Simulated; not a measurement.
# GdB2 (AlB2 type): a single-point run

Aim: a sound single-point run of GdB2 (AlB2 type). The structure is shown as the input types it.

Program: an electronic-structure code. Level of theory: DFT r2SCAN, scalar-relativistic, plane waves, PAW. These are calculated values, not measurements.

4 further runs of the same task are left out: 1 for a known fault of the program, 3 that didn't finish.

### 1 The structure to begin with

The structure is hexagonal, space group P6/mmm (No. 191). The conventional cell has a = 3.292 Å, b = 3.292 Å, c = 3.977 Å, α = 90.00°, β = 90.00°, γ = 120.00°. Gd (site symmetry 6/mmm) has 12 B at 2.75 Å as nearest neighbours. B (site symmetry -6m2) has 3 B at 1.90 Å and 6 Gd at 2.75 Å as nearest neighbours.

Structure file:

```
Gd B
1.0
     3.29207    0.00000    0.00000
    -1.64603    2.85101    0.00000
     0.00000    0.00000    3.97712
Gd B
1 2
Direct
  0.00000 0.00000 0.00000
  0.33333 0.66667 0.50000
  0.66667 0.33333 0.50000
```

### 2 The calculation

Input file input.yaml:

```yaml
crystal:
  lattice:
    - [3.292066544666, -2.886753358439e-11, 0.0]
    - [-1.646033272308, 2.851013258644, 0.0]
    - [0.0, 0.0, 3.9771233378]
  atoms:
    - { symbol: Gd, position: [0.0, 0.0, 0.0], spin: 7.0 }
    - { symbol: B, position: [0.3333333333333, 0.6666666666667, 0.5] }
    - { symbol: B, position: [0.6666666666667, 0.3333333333333, 0.5] }
basis:
  ecutwfc: 500
  ecutrho_ratio: 4
kpoints:
  mp_grid: { grid: [1, 1, 1] }
hamiltonian:
  xc: r2scan
scf:
  occupations: { method: gaussian, width: 0.05 }
  max_iter: 80
output:
  forces: true
  stress: true
magnetization:
  spin_polarized: true
```

Started as:

```bash
> dft run input.yaml --threads 2 --pin off --max-ram 3072MiB --backend cpu --events-out ev --progress --plain --runs-dir out
```

Output, cut to the lines that bear on the results:

```text
Warning: RAYON_NUM_THREADS=2 ignored (pool sized by the plan → 2); use --threads N
[...]
Pseudopotentials: kind: paw
Pseudopotential: Gd, paw, valence charge 18, recommended cutoff 500 eV (meta_gga), Gd.paw
Pseudopotential: B, paw, valence charge 3, recommended cutoff 500 eV (meta_gga), B.paw
Functional definition: r2SCAN
[...]
Crystal: 3 atoms, lattice volume = 37.328 Å³
Basis set: ecut = 500 eV, 927 PW (Γ), exchange–correlation on 100×100×120 points (64 copies of the dense FFT grid, shifted against one another)
Bands: 20, of which v1, the nominal top of the filled ones, is band 12 counted from 1 (11 counted from 0)
Symmetry: 24 space group operations
Space group: P6/mmm (ITA 191), of the structure as read, at distance tolerance 3.3e-5 Å
Magnetic group: BNS 191.233 (UNI 1463), of the structure as read, at distance tolerance 3.3e-5 Å
k-points: 1
[...]
Starting moments: Σ|m| = 7 μB on 1 of 3 sites
[...]
SCF iter   1: F=—  HF=-9649.928817 eV  |F-HF|=—  |Δ(HF+E_count)|=         —  Δρ=7.38e-2 (↑4.03e-2 ↓7.38e-2)  dr2=3.17e0  dr2_τ=1.56e-1  dr2_m=3.75e-1  M=8.000 μB ∫|m|=8.055 μB  β_m=1.00  ethr=3.10e-3  ⟨swp⟩=4.5  Hψ=162  notcnv=0
[...]
SCF iter  14: F=-9651.761213 eV  HF=-9651.761213 eV  |F-HF|=7.96e-9  |Δ(HF+E_count)|=   4.00e-8  Δρ=4.09e-6 (↑2.51e-6 ↓4.09e-6)  dr2=3.91e-9  dr2_τ=2.03e-10  dr2_m=2.54e-9  M=8.000 μB ∫|m|=8.559 μB  ethr=1.55e-10  ⟨swp⟩=2.0  Hψ=127  notcnv=0
[...]
this state was not tested for a lower state beside it, because the mixer in use, unlike msr1, does not test its closes by its own steps (another_mixer; see scf.mixing.algorithm and scf.lower_state_search)
SCF converged after 14 iterations
Magnetization: 8.0000 μB (16.0000 up, 8.0000 down)
Absolute magnetization: 8.5593 μB (∫|ρ↑−ρ↓|, with the PAW one-centre terms)
Spin contamination: 0.0812 ħ² per cell (⟨S²⟩ above its minimum at these occupations)
Per-site moments (μB) at R_I (Å): [(7.374645554407732, 1.1347083177190895), (-0.09972711204552794, 0.7840286461231307), (-0.09972711204552777, 0.7840286461231307)]
Free energy (F): -9651.761213 eV
[...]
E sigma→0 (E₀):  -9651.761213 eV
Fermi energy:    14.454236 eV
[...]
--- Forces (eV/Å), atoms counted from 1 ---
  atom   1  Gd     0.00000000     0.00000000     0.00000000
  atom   2  B      0.00000000     0.00000000     0.00000000
  atom   3  B      0.00000000    -0.00000000     0.00000000
[...]
--- Stress (GPa, compression-positive) ---
       48.189979      -0.000000      -0.000000
        0.000000      48.189979       0.000000
       -0.000000       0.000000       4.204818
  P = ⅓ Tr σ = 33.5283 GPa (335.283 kbar)
```

Run time: 2.5 s. Hardware: 2 threads of Intel Xeon Platinum 8175M at 2.50GHz (Skylake/Cascade Lake), shared host; peak memory 0.43 GiB.

### 3 Checking the result

The program finished normally, with warnings (stability check not made). It gives a pressure of 34 GPa, which is large; a structure far from rest gives such values too, whatever the setting.

The suspect setting: kpoints.mp_grid.grid is [1, 1, 1]. Band dispersion is ignored when only one k-point is used.

The test: set kpoints.mp_grid.grid to [12, 12, 8].

### 4 A check with that setting changed

Other changes include starting moments or positions, scf.max_iter, kpoints.band_path, scf.n_extra_bands, output requests, the start file.

Input file input.yaml:

```yaml
crystal:
  lattice:
    - [3.2920665447, 0.0, 0.0]
    - [-1.6460332723, 2.8510132586, 0.0]
    - [0.0, 0.0, 3.9771233378]
  atoms:
    - { symbol: Gd, position: [0.0, 0.0, 0.0], spin: 7.82 }
    - { symbol: B, position: [0.3333333333, 0.6666666667, 0.5] }
    - { symbol: B, position: [0.6666666667, 0.3333333333, 0.5] }
basis:
  ecutwfc: 500
  ecutrho_ratio: 4
kpoints:
  mp_grid: { grid: [12, 12, 8] }
  band_path:
    path:
      - [[0.0, 0.0, 0.0], [0.5, 0.0, 0.0], [0.33333333, 0.33333333, 0.0], [0.0, 0.0, 0.0], [0.0, 0.0, 0.5], [0.5, 0.0, 0.5], [0.33333333, 0.33333333, 0.5], [0.0, 0.0, 0.5]]
      - [[0.5, 0.0, 0.5], [0.5, 0.0, 0.0]]
      - [[0.33333333, 0.33333333, 0.5], [0.33333333, 0.33333333, 0.0]]
    npoints: 14
hamiltonian:
  xc: r2scan
scf:
  occupations: { method: gaussian, width: 0.05 }
  n_extra_bands: 17
output:
  forces: true
  stress: true
  eigenvalues: true
  populations: true
  hubbard: { sites: [{ species: Gd, l: f }] }
  dos: { projected: true, de: 0.02, nscf_kmesh: { grid: [18, 18, 12] } }
  bader: true
  write_density: true
  write_potential: true
  elf: true
  volumetric_format: npy
magnetization:
  spin_polarized: true
checkpoint:
  read: start.run
  write: ck
  compress: false
  write_wavefunctions: false
  write_every: 100000
```

Started as:

```bash
> dft run input.yaml --threads 2 --pin off --max-ram 3072MiB --backend cpu --events-out ev --progress --plain --runs-dir out
```

Excerpt of the output:

```text
[...]
Basis set: ecut = 500 eV, 927 PW (Γ), exchange–correlation on 100×100×120 points (64 copies of the dense FFT grid, shifted against one another)
[...]
Magnetic group: BNS 191.233 (UNI 1463), of the structure as read, at distance tolerance 3.3e-5 Å
k-points: 95 of 1152
[...]
SCF iter   1: F=—  HF=-9660.900539 eV  |F-HF|=—  |Δ(HF+E_count)|=         —  Δρ=3.32e-8 (↑3.32e-8 ↓3.07e-8)  dr2=3.15e-13  dr2_τ=1.29e-13  dr2_m=2.07e-13  M=7.444 μB ∫|m|=7.549 μB  β_m=1.20  ethr=1.37e-9  ⟨swp⟩=4.1  Hψ=42787  notcnv=0
[...]
preconditioner: auto → none  [metal: Δε(μ)=0.008 eV  Ē_g=18.341 eV  σ=0.050 eV  W_gap=0.09  n_scr=8 (ndim 8)  ℏωp=28.5 eV  f_vac=0.000  D(μ)=1.28/eV (n_scr^D=8)]
SCF iter   2: F=-9660.900539 eV  HF=-9660.900539 eV  |F-HF|=3.64e-12  |Δ(HF+E_count)|=   1.51e-8  Δρ=2.65e-8 (↑2.65e-8 ↓2.33e-8)  dr2=4.95e-14  dr2_τ=1.66e-13  dr2_m=1.94e-13  M=7.444 μB ∫|m|=7.549 μB  ethr=1.00e-12  ⟨swp⟩=8.3  Hψ=23216  notcnv=0
[...]
SCF converged after 2 iterations
Magnetization: 7.4435 μB (15.7218 up, 8.2782 down)
[...]
Free energy (F): -9660.900539 eV
[...]
E sigma→0 (E₀):  -9660.899738 eV
[...]
Fermi energy:    14.267263 eV
[...]
  P = ⅓ Tr σ = -0.0292 GPa (-0.292 kbar)
[...]
```

It took 41 s on 2 threads of Intel Xeon Platinum 8175M at 2.50GHz (Skylake/Cascade Lake), shared host; peak memory 0.67 GiB.

Density in a lattice plane of the grid's cell (edges 3.29 and 3.29 Å, at 0.500 of the third edge), which holds B.

Ten even steps from '0' (0.08 e/Å³) to '9' (0.74 e/Å³):
```
000012346789987543210000
001123457899986542110000
011234578999986532110000
122346788888876532211111
234567776667876543222122
345688753357886543332233
567898633478987654444445
789998645799987766655666
899998778999988877777788
899988888999999988888999
888777777888999987789999
766655666778999754689998
554444445678987433689876
333223334568875335788654
222122234567876667776543
111111223567888888764322
000001123568999987543211
000001124568999875432110
000001234578998764321000
000011235678887653211000
```
Columns run along the first of these edges and rows up along the second, over one cell in 24 and 20 even steps from the bottom left corner. Atoms in the plane (fractional): B at (0.33, 0.67), B at (0.67, 0.33).

ELF in the same plane.

Ten even steps from ' ' (0.00) to '@' (0.89):
```
  ....::--++**##%%@@@@@@@@@@@@%%##**==--::....  
....::--==++**##%%%%%%%%%%%%%%##**++==--::......
::----==++************************++==--::::..::
--==++++**++++==--------==++******++====--------
++********++--..      ..--++********++==========
########**--..        ..==**########**++++++++**
%%%%%%##++::        ..==**%%%%%%%%##********####
@@@@@@%%++::      ..==##%%@@@@@@%%##******##%%%%
@@@@@@%%++--....::==##%%@@@@@@%%##**++++**##%%@@
@@@@@@%%++==----++##@@@@@@@@@@##++----==++%%@@@@
@@@@%%##**++++**##%%@@@@@@%%##==::....--++%%@@@@
@@%%%%##******##%%@@@@@@%%##==..      ::++%%@@@@
%%####********##%%%%%%%%**==..        ::++##%%%%
##**++++++++**########**==..        ..--**######
++==========++********++--..      ..--++********
----------====++******++==--------==++++**++++==
::::..::::--==++************************++==----
........::--==++**##%%%%%%%%%%%%%%##**++==--::..
    ....::--==**##%%@@@@@@@@@@@@%%##**++--::....
    ....::==++##%%@@@@@@@@@@@@@@%%##++==::....  
```
Columns run along the first of these edges and rows up along the second, over one cell in 24 and 20 even steps from the bottom left corner. Atoms in the plane (fractional): B at (0.33, 0.67), B at (0.67, 0.33).

Both are smooth fields of the valence electrons: close to the nuclei they are not physical.

Spin density (up less down) in a lattice plane of the grid's cell (edges 3.29 and 3.29 Å, at 0.500 of the third edge), which holds B.

Values in e/Å³, 12 rows by 12 columns:
```
 0.01  0.01  0.01  0.00 -0.01 -0.02 -0.02 -0.01  0.00  0.01  0.01  0.01
 0.01  0.01  0.00  0.00 -0.01 -0.02 -0.01  0.00  0.00  0.01  0.01  0.01
 0.01  0.00  0.00 -0.01 -0.01 -0.01 -0.01  0.00  0.00  0.01  0.01  0.01
 0.00 -0.01 -0.01 -0.01 -0.01 -0.01 -0.01 -0.01  0.00  0.00  0.00  0.00
-0.01 -0.02 -0.02 -0.01 -0.01 -0.02 -0.02 -0.01 -0.01  0.00  0.00 -0.01
-0.02 -0.02 -0.01 -0.01 -0.01 -0.02 -0.02 -0.02 -0.01 -0.01 -0.01 -0.02
-0.01 -0.01  0.00  0.00 -0.01 -0.01 -0.02 -0.02 -0.01 -0.01 -0.02 -0.02
 0.00  0.00  0.00  0.00  0.00 -0.01 -0.01 -0.01 -0.01 -0.01 -0.01 -0.01
 0.01  0.01  0.01  0.01  0.00  0.00 -0.01 -0.01 -0.01 -0.01  0.00  0.00
 0.01  0.01  0.01  0.01  0.00  0.00 -0.01 -0.02 -0.01  0.00  0.00  0.01
 0.01  0.01  0.01  0.01  0.00 -0.01 -0.02 -0.02 -0.01  0.00  0.01  0.01
 0.01  0.01  0.01  0.01  0.00 -0.01 -0.02 -0.01  0.00  0.01  0.01  0.01
```
Columns run along the first of these edges and rows up along the second, over one cell in 12 and 12 even steps from the bottom left corner. Atoms in the plane (fractional): B at (0.33, 0.67), B at (0.67, 0.33).

Outside the cores ELF peaks at 0.89 on the B–B line, 1.0 Å from B.

| run | ending | energy change | pressure (GPa) | gap (eV) | abs. moment (μB) | force (eV/Å) | cycles | time |
| --- | --- | --- | --- | --- | --- | --- | --- | --- |
| first try | converged | +3.05 eV/atom | 33.5 | 1.92 | 8.56 | 0.00 | 14 | 2.5 s |
| second try | converged | 0 | 0.0 | 0.00 | 7.55 | 0.00 | - | 41 s |

### 5 Summary of results

```
                           quantity                      value
                          first try   converged, 14 SCF cycles
                 fault in the input                one k-point
                         second try    converged, 2 SCF cycles
energy (zero set by the potentials)              -9660.9005 eV
                           pressure                  -0.03 GPa
                    gap on the mesh  none (metal on this mesh)
                    absolute moment                    7.55 μB
                      largest force                 0.000 eV/Å
```

**Reading.** Both runs converge, but the first lies +3.05 eV/atom from the second; on mending, the pressure goes from 33.5 to 0.0 GPa, the gap on the mesh closes (it was 1.92 eV), the absolute moment goes from 8.56 to 7.55 μB. The second, on usual settings, is the one to trust of the two, though its own convergence isn't tested here.
